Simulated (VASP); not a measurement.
# Ti2C (R-3m) in VASP: single point with PBE

Aim: the single point of Ti2C with PBE.

Program: VASP 6.6.1. These are calculated values, not measurements. Logs are shortened: lines on timing, memory, paths and dates and some standing lists are left out, and cuts for length are marked.

## Step 1: Starting point

The structure is trigonal, space group R-3m (No. 166). The conventional cell has a = 3.084 Å, b = 3.084 Å, c = 14.479 Å, α = 90.00°, β = 90.00°, γ = 120.00°. Around Ti (site symmetry 3m) lie 3 C at 2.11 Å. C (site symmetry -3m) has 6 Ti at 2.11 Å as nearest neighbours.

The cell was built by a generator and needn't be a form met in nature.

## Step 2: Single point, PBE

Contents of INCAR:

```
  ALGO = Fast
  EDIFF = 1E-5
  ENCUT = 520
  GGA = PE
  ISIF = 2
  ISMEAR = 0
  LASPH = T
  LCHARG = F
  LREAL = Auto
  LWAVE = F
  NBANDS = 68
  NELM = 80
  PREC = Normal
  SIGMA = 0.15
```

Contents of KPOINTS:

```
k-points
0
Gamma
  8 4 4
```

Contents of POSCAR:

```
Ti2C
1.0
    1.5421880000      0.8903820000      4.8263600000
   -3.0843760000      1.7807640000      9.6527200000
    0.0000000000     -3.5615300000      9.6527200000
Ti C
8 4
Direct
    0.7453900000      0.3726950000      0.3726950000
    0.7453900000      0.3726950000      0.8726950000
    0.7453900000      0.8726950000      0.3726950000
    0.7453900000      0.8726950000      0.8726950000
    0.2546100000      0.1273050000      0.1273050000
    0.2546100000      0.1273050000      0.6273050000
    0.2546100000      0.6273050000      0.1273050000
    0.2546100000      0.6273050000      0.6273050000
    0.0000000000      0.0000000000      0.0000000000
    0.0000000000      0.0000000000      0.5000000000
    0.0000000000      0.5000000000      0.0000000000
    0.0000000000      0.5000000000      0.5000000000
```

Potentials or basis: VASP PAW PBE potentials, release 64 (Ti_sv, C).

Run with:

```
$ cat potpaw_PBE.64/Ti_sv/POTCAR potpaw_PBE.64/C/POTCAR > POTCAR
$ mpirun -np 1 vasp_std > vasp.out
```

OUTCAR:

```text
EDIFF = 1E-5
   ENCUT = 520
   GGA = PE
   ISIF = 2
   ISMEAR = 0
   LASPH = T
   LREAL = Auto
   NELM = 80
   PREC = Normal

 ion  position               nearest neighbor table
   1  0.745  0.373  0.373-  11 2.11  10 2.11  12 2.11   6 2.89   7 2.89   5 2.89
   2  0.745  0.373  0.873-  12 2.11   9 2.11  11 2.11   5 2.89   8 2.89   6 2.89
   3  0.745  0.873  0.373-   9 2.11  12 2.11  10 2.11   8 2.89   7 2.89   5 2.89
   4  0.745  0.873  0.873-  10 2.11  11 2.11   9 2.11   7 2.89   8 2.89   6 2.89
   5  0.255  0.127  0.127-  10 2.11   9 2.11  11 2.11   2 2.89   3 2.89   1 2.89
   6  0.255  0.127  0.627-   9 2.11  10 2.11  12 2.11   1 2.89   4 2.89   2 2.89
   7  0.255  0.627  0.127-  12 2.11   9 2.11  11 2.11   4 2.89   1 2.89   3 2.89
   8  0.255  0.627  0.627-  11 2.11  10 2.11  12 2.11   3 2.89   2 2.89   4 2.89
   9  0.000  0.000  0.000-   3 2.11   6 2.11   4 2.11   2 2.11   7 2.11   5 2.11
  10  0.000  0.000  0.500-   4 2.11   5 2.11   3 2.11   1 2.11   8 2.11   6 2.11
  11  0.000  0.500  0.000-   1 2.11   8 2.11   4 2.11   5 2.11   2 2.11   7 2.11
  12  0.000  0.500  0.500-   2 2.11   7 2.11   3 2.11   6 2.11   1 2.11   8 2.11

  LATTYP: Found a base centered monoclinic cell.
 ALAT       =    10.6845909125
 B/A-ratio  =     0.5773501643
 C/A-ratio  =     0.4814786377
 COS(beta)  =    -0.3461558583

  Lattice vectors:

 A1 = (  -6.1687520000,   0.0000000000,   0.0000000000)
 A2 = (  -3.0843760000,  -5.3422940000,   0.0000000000)
 A3 = (   1.5421880000,   0.8903820000,   4.8263600000)

Analysis of symmetry for initial positions (statically):
=====================================================================
 Subroutine PRICEL returns following result:

  LATTYP: Found a trigonal (rhomboedric) cell.
 ALAT       =     5.1444022765
 COS(alpha) =     0.8202641164

  Lattice vectors:

 A1 = (   1.5421880000,   0.8903820000,   4.8263600000)
 A2 = (  -1.5421880000,   0.8903820000,   4.8263600000)
 A3 = (   0.0000000000,  -1.7807650000,   4.8263600000)

   4 primitive cells build up your supercell.

 Routine SETGRP: Setting up the symmetry group for a
 base centered monoclinic supercell.

 Subroutine GETGRP returns: Found  4 space group operations
 (whereof  4 operations were pure point group operations)
 out of a pool of  4 trial point group operations.

The static configuration has the point symmetry C_2h.

Analysis of symmetry for dynamics (positions and initial velocities):
=====================================================================
 Subroutine PRICEL returns following result:

  LATTYP: Found a trigonal (rhomboedric) cell.
 ALAT       =     5.1444022765
[... 147 lines left out ...]
   TEBEG  =    0.0;   TEEND  =   0.0 temperature during run
   PSTRESS=    0.0 pullay stress
   NELECT =     112.0000    total number of electrons
   NUPDOWN=      -1.0000    fix difference up-down
   EMIN   =  10.00;   EMAX   =-10.00  energy-range for DOS
   EFERMI =   0.00;   METHOD = LEGACY
   ISMEAR =     0;   SIGMA  =   0.15  broadening in eV -4-tet -1-fermi 0-gaus
   EFERMI_NEDOS =   21; number of points for ismear=-14 and -15
   IALGO  =     68    algorithm
   IMIX   =      4    mixing-type and parameters
     AMIX     =   0.40;   BMIX     =  1.00
     AMIX_MAG =   1.60;   BMIX_MAG =  1.00
  volume/ion in A,a.u.               =      13.25        89.45
  Fermi-wavevector in a.u.,A,eV,Ry     =   1.456462  2.752315 28.861798  2.121282
  Thomas-Fermi vector in A             =   2.573378
   LORBIT       =      0    0 simple, 1 ext, 2 COOP (PROOUT), +10 PAW based schemes
   GGA     = PE    functional components
   LHFCALC =     F    Hartree Fock is set to
   AEXX    =    0.0000 exact exchange contribution
   IVDW    =     0    specifies the selected vdW correction
   LEPSILON=     F    determine dielectric tensor
   LRPA    =     F    only Hartree local field effects (RPA)
 non-spin polarized calculation
 RMM-DIIS sequential band-by-band and
 Gauss-broadening in eV      SIGMA  =   0.15
  energy-cutoff  :      520.00
  volume of cell :      159.05
 maximum number of plane-waves:      4315
   NGX = 19   NGY = 39   NGZ = 39

 number of electron     111.9999993 magnetization

 Free energy of the ion-electron system (eV)
  ---------------------------------------------------
  ext. energy  EPLUGINS =         0.00000000
  ---------------------------------------------------
  free energy    TOTEN  =      -107.39433901 eV

  energy without entropy =     -107.31357284  energy(sigma->0) =     -107.35395592

 E-fermi :   8.3364     XC(G=0): -11.8020

 val. band max:        8.2951964148   @ k =   0.0000  -0.2500   0.2500
 cond. band min:       8.3475659069   @ k =  -0.1250   0.2500   0.0000
 fundamental gap:      0.0523694921
 Fermi energy:         8.3363545350

 k-point     1 :       0.0000    0.0000    0.0000
  band No.  band energies     occupation
      1     -48.4429      2.00000
      2     -48.3674      2.00000
      3     -48.3588      2.00000
      4     -48.3588      2.00000
      5     -48.3448      2.00000
      6     -48.3438      2.00000
[... 1693 lines left out ...]
     67      10.7177      0.00000
     68      10.7966      0.00000

 [... further k-points ...]
[... 5 lines left out ...]
  --------------------------------------------------------------------------------------
  -------------------------------------------------------------------------------------
  Total       -0.0556345     -0.0549554     -0.0723585     -0.0005881     -0.0001154     -0.0001997
  in kB       -0.5604150     -0.5535744     -0.7288788     -0.0059238     -0.0011623     -0.0020113
  external PRESSURE =      -0.6142894 kB  Pullay stress =       0.0000000 kB

 VOLUME and BASIS-vectors are now :
 -----------------------------------------------------------------------------
  energy-cutoff  :      520.00
  volume of cell :      159.05
      direct lattice vectors                 reciprocal lattice vectors
     1.542188000  0.890382000  4.826360000     0.324214687  0.187185505  0.069065175
    -3.084376000  1.780764000  9.652720000    -0.162107344  0.093592752  0.034532587
     0.000000000 -3.561530000  9.652720000     0.000000000 -0.187185505  0.034532568

 POSITION                                       TOTAL-FORCE (eV/Angst)
 -----------------------------------------------------------------------------------
      0.00000     -0.00000     10.79256        -0.000047     -0.000027      0.016923
      0.00000     -1.78077     15.61892        -0.000047     -0.000027      0.016923
     -1.54219      0.89038     15.61892        -0.000047     -0.000027      0.016923
     -1.54219     -0.89038     20.44528        -0.000047     -0.000027      0.016923
      0.00000     -0.00000      3.68652         0.000047      0.000027     -0.016923
      0.00000     -1.78077      8.51288         0.000047      0.000027     -0.016923
     -1.54219      0.89038      8.51288         0.000047      0.000027     -0.016923
     -1.54219     -0.89038     13.33924         0.000047      0.000027     -0.016923
      0.00000      0.00000      0.00000         0.000000      0.000000      0.000000
      0.00000     -1.78076      4.82636        -0.000000      0.000000      0.000000
     -1.54219      0.89038      4.82636         0.000000      0.000000      0.000000
     -1.54219     -0.89038      9.65272        -0.000000      0.000000      0.000000
 -----------------------------------------------------------------------------------
    total drift:                                0.000000     -0.000000      0.000000

  FREE ENERGIE OF THE ION-ELECTRON SYSTEM (eV)
  ---------------------------------------------------
  free  energy   TOTEN  =      -107.3943390092 eV

  energy  without entropy=     -107.3135728353  energy(sigma->0) =     -107.35395592
```

OSZICAR:

```text
N       E                     dE             d eps       ncg     rms          rms(c)
DAV:   1     0.166395800146E+04    0.16640E+04   -0.54728E+04  5984   0.204E+03
DAV:   2     0.148300313816E+03   -0.15157E+04   -0.14766E+04  5984   0.643E+02
DAV:   3    -0.104595449934E+03   -0.25290E+03   -0.24487E+03  9152   0.219E+02
[... 27 lines left out ...]
RMM:  31    -0.107394302764E+03   -0.18826E-04   -0.23424E-04  7792   0.548E-02    0.218E-02
RMM:  32    -0.107394316466E+03   -0.13701E-04   -0.18831E-04  7887   0.496E-02    0.205E-02
RMM:  33    -0.107394327307E+03   -0.10841E-04   -0.14707E-04  7809   0.448E-02    0.203E-02
RMM:  34    -0.107394333268E+03   -0.59604E-05   -0.12595E-04  8170   0.431E-02    0.149E-02
RMM:  35    -0.107394339009E+03   -0.57415E-05   -0.91643E-05  7477   0.377E-02
   1 F= -.10739434E+03 E0= -.10735396E+03  d E =-.807662E-01
```

stdout:

```text
POSCAR found type information on POSCAR TiC
 POSCAR found :  2 types and      12 ions
 scaLAPACK will be used
 LDA part: xc-table for (Slater+PW92), standard interpolation
 -----------------------------------------------------------------------------
|                                                                             |
[... 34 lines left out ...]
WARNING in EDDRMM: call to ZHEGV failed, returncode =   6  3     30
WARNING in EDDRMM: call to ZHEGV failed, returncode =   6  3     40
WARNING in EDDRMM: call to ZHEGV failed, returncode =   6  3     39
WARNING in EDDRMM: call to ZHEGV failed, returncode =   6  3     38
WARNING in EDDRMM: call to ZHEGV failed, returncode =   8  4     60
WARNING in EDDRMM: call to ZHEGV failed, returncode =   8  4     18
WARNING in EDDRMM: call to ZHEGV failed, returncode =   6  3     61
```

Wall time 24 min (1 thread of AMD EPYC 9R45 (Zen 5), shared host); peak memory 0.48 GiB.

Results:

```
Free energy            : -107.3943 eV
Pressure               : -0.1 GPa
Largest force          : 0.017 eV/Å
Band gap on the k mesh : none (metal or under the smearing width)
```

Forces on the atoms (eV/Å):
```
Ti   0.000  0.000  0.017
Ti   0.000  0.000  0.017
Ti   0.000  0.000  0.017
Ti   0.000  0.000  0.017
Ti   0.000  0.000 -0.017
Ti   0.000  0.000 -0.017
Ti   0.000  0.000 -0.017
Ti   0.000  0.000 -0.017
C    0.000  0.000  0.000
C    0.000  0.000  0.000
C    0.000  0.000  0.000
C    0.000  0.000  0.000
```

Levels at points of the mesh, in eV from the Fermi level:
```tsv
k point	band 54	band 55	band 56	band 57	band 58	band 59
(0.00, 0.00, 0.00)	-0.97	-0.89	0.12	0.12	0.48	0.48
(0.50, 0.00, 0.00)	-0.89	-0.89	0.12	0.17	0.84	0.84
(0.00, 0.50, 0.00)	-0.60	-0.37	-0.37	0.35	0.35	0.63
(0.50, 0.50, 0.00)	-0.60	-0.56	-0.56	0.18	0.18	0.35
(0.00, 0.50, 0.50)	-0.37	-0.27	-0.27	0.08	0.08	0.77
(0.50, 0.50, 0.50)	-0.63	-0.53	-0.53	0.15	0.15	0.22
```
